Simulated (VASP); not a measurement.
# CaO: relaxation of the cell

CaO, Fm-3m (no. 225), 2 atoms in the cell. PBE; PAW potentials Ca_sv_GW, O_GW (PBE set).

What the run is for: choice of potentials; Relaxation passes: 2.

## Input

INCAR.step1:
```
GGA = PE
ISMEAR = 0
SIGMA = 0.03
LWAVE = F
LCHARG = F
NSW = 60
PREC = Accurate
LASPH = T
LREAL = F
ALGO = Normal
EDIFF = 1E-7
NELM = 120
GGA_COMPAT = F
IBRION = 2
ISIF = 3
EDIFFG = -0.005
NELMIN = 4
ENCUT = 630
EFERMI = MIDGAP
```

INCAR.step3, as INCAR.step1 but for:
```
- NSW = 60
- IBRION = 2
- ISIF = 3
- EDIFFG = -0.005
- NELMIN = 4
+ ISIF = 2
```

KPOINTS:
```
k-points
0
Gamma
  8 8 8
```

POSCAR.step1:
```
CaO
1.0
    0.0000000000      2.4035556960      2.4035556960
    2.4035556960      0.0000000000      2.4035556960
    2.4035556960      2.4035556960      0.0000000000
Ca O
1 1
Direct
    0.0000000000      0.0000000000      0.0000000000
    0.5000000000      0.5000000000      0.5000000000
```

Commands (each step's output is kept before the next begins):
```
cat potpaw_PBE.64/Ca_sv_GW/POTCAR potpaw_PBE.64/O_GW/POTCAR > POTCAR
cp INCAR.step1 INCAR
cp POSCAR.step1 POSCAR
mpirun -np 1 vasp_std > vasp.out
cp CONTCAR POSCAR
mpirun -np 1 vasp_std > vasp.out
cp CONTCAR POSCAR
cp INCAR.step3 INCAR
mpirun -np 1 vasp_std > vasp.out
```

## Result

- Volume (A^3): 28.081
- Pressure left (GPa): 0.01
- Ionic steps: 4
- SCF steps in all: 67

Ionic steps (each pass sets up its plane waves anew for its first cell):

| Pass | Step | Energy (eV) | Volume (A^3/atom) | Pressure (GPa) | SCF steps |
|---|---|---|---|---|---|
| 1 | 1 | -17.78300 | 13.8855 | 1.22 | 16 |
| 1 | 2 | -17.78401 | 14.0983 | -0.43 | 10 |
| 1 | 3 | -17.78416 | 14.0407 | 0.01 | 9 |
| 2 | 4 | -17.78441 | 14.0407 | 0.01 | 16 |

The volume after each pass is 14.0407, 14.0407 A^3/atom.

VASP 6.6.1 took 42 s on 1 core (AMD EPYC 9R45 (Zen 5)), a shared host.
